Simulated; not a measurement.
## Zr2Zn3N2: competing structures

Method: DFT PBE, scalar-relativistic, plane waves, PAW. Settings: cutoff 420 eV, Γ-centred meshes spaced at most about 0.3 Å⁻¹, and about 0.25 Å⁻¹ or finer for metals (2π included), Gaussian smearing. No spin polarisation.

Formation energies are uncorrected and refer to the elements' standard structures at the same level (N₂ as a molecule).

These are static total energies at zero pressure. Larger cells and other orderings weren't all tried, so the list isn't exhaustive.

Invented guesses were relaxed alike, and ends that match in structure were merged. ΔE counts from the first row. Coordination counts Zn or Zr atoms around N (for each partner element, those within 1.25 times its shortest distance or 1.15 times the sum of covalent radii, where it is the nearest in units of that sum or under 1.3; a plus sign parts groups by distance over the sum of covalent radii; a slash parts the counts of unlike sites). The ends were matched against large subsets of the Crystallography Open Database and the Materials Project, so a missing match doesn't prove that a structure is unreported.

| # | reached from | type and space group | atoms | Å³/atom | coordination | ΔE (meV/atom) | gap on mesh (eV) | in databases |
| --- | --- | --- | --- | --- | --- | --- | --- | --- |
| 1 | a cell proposed by chemical analogy | I4/mmm (No. 139) | 7 | 13.7 | N 5+1 | 0 | 0.00 | no match |
| 2 | a cell proposed by chemical analogy | P3m1 (No. 156) | 7 | 14.5 | N 3+3/6 | 77 | 0.00 | no match |
| 3 | random cell | P4mm (No. 99) | 7 | 17.0 | N 4/4+1 | 266 | 0.00 | no match |

The lowest: Space group I4/mmm (No. 139), tetragonal, a = 3.235 Å, c = 18.371 Å. Around Zr lie 5 N at 2.20–2.29 Å, 4 Zn at 3.07 Å, 8 Zr at 3.23–3.30 Å and 1 Zn at 3.40 Å; Zn on a site of symmetry 4mm is surrounded by 1 N at 2.22 Å, 5 Zn at 2.66–2.72 Å and 4 Zr at 3.07 Å; Zn on a site of symmetry 4/mmm is surrounded by 8 Zn at 2.66 Å, 4 Zn at 3.23 Å and 2 Zr at 3.40 Å; N is surrounded by 5 Zr at 2.20–2.29 Å and 1 Zn at 2.22 Å. Its energy over the elements is −0.79 eV/atom. A negative formation energy is needed for stability but isn't enough: competing phases decide. An observed structure of this formula, if there is one, may be missing.

```
Zr Zn N
1.0
    -1.61749    1.61749    9.18554
     1.61749   -1.61749    9.18554
     1.61749    1.61749   -9.18554
Zr Zn N
2 3 2
Direct
  0.18518 0.18518 0.00000
  0.81481 0.81481 0.00000
  0.42597 0.42597 0.00000
  0.57403 0.57403 0.00000
  0.00000 0.00000 0.00000
  0.30505 0.30505 0.00000
  0.69495 0.69495 0.00000
```

The second: Space group P3m1 (No. 156), trigonal, a = 3.207 Å, c = 11.430 Å. Around Zr on its first site lie 6 N at 2.24–2.27 Å, 3 Zn at 3.15 Å and 9 Zr at 3.21 Å; around Zr on its second site lie 3 N at 2.26 Å, 3 Zn at 2.93 Å and 9 Zr at 3.21 Å; Zn on its first site is surrounded by 3 N at 2.25 Å, 3 Zn at 2.75 Å and 3 Zr at 3.15 Å; N on its first site is surrounded by 3 Zr at 2.24 Å, 3 Zn at 2.25 Å, 9 N at 3.18–3.21 Å and 1 Zn at 3.31 Å; 3 more sites not described. Counting Zn or Zr atoms around N, the first has N 5+1 and the second has N 3+3/6. Cells relaxed within their symmetry can be saddle points. Some structure types and database cells were kept out of the candidates from the start, so a known form may be missing.
